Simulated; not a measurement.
Spin–orbit splittings in TiSb

```xyz
2
Lattice="0.0000 3.1315 3.1315 3.1315 0.0000 3.1315 3.1315 3.1315 0.0000" Properties=species:S:1:pos:R:3 pbc="T T T"
Ti    0.0000    0.0000    0.0000
Sb    1.5657    1.5657    1.5657
```

Atoms are numbered in the order listed.

The structure comes from a relaxation in the same program, started in the zincblende type, and has space group F-43m. Whether it is a known phase or the ground state wasn't checked.

Spin polarisation is left out, and whether a magnetic state lies lower isn't shown here.

Methods: DFT, PBE, all-electron LAPW, scalar-relativistic; DFT, PBE, all-electron LAPW, Dirac equation with spin-orbit coupling.

Sampling and basis: a Γ-centred 9×9×9 k mesh, Fermi–Dirac smearing of 0.05 eV, basis error target 0.5 meV/atom, no spin polarisation.

Levels between -8 and 0 eV, each run counted from its own valence-band top where it has a gap, else its Fermi level. Scalar levels are listed once for both spins; with the coupling every spinor state is counted. Levels near the edges of the range can cross them.

(1) At Γ (0.000, 0.000, 0.000) the scalar-relativistic levels are -1.96 (×3). What are they with spin–orbit coupling?

(2) At X (-0.500, -0.500, 0.000) the scalar-relativistic levels are -3.69, -1.53 (×2), -0.42. What are they with spin–orbit coupling?

(3) At K (-0.375, 0.000, 0.375) the scalar-relativistic levels are -3.27, -2.45, -1.59, -0.33. What are they with spin–orbit coupling?

Answers

(1) -2.21 (×2), -1.85 (×4).

(2) -3.72 (×2), -1.68 (×2), -1.38 (×2), -0.42 (×2).

(3) -3.32, -3.30, -2.45, -2.45, -1.57, -1.57, -0.33 (×2).

Run times: of two timed runs behind this (inputs of 2 atoms), the shorter took 28 s of wall time and the longer 89 s, on one thread (processor not recorded). Launch command: `dft run input.yaml --threads 1 --pin off --max-ram 2048MiB --backend cpu --events-out ev --progress --plain --runs-dir out`. The program was a development build.
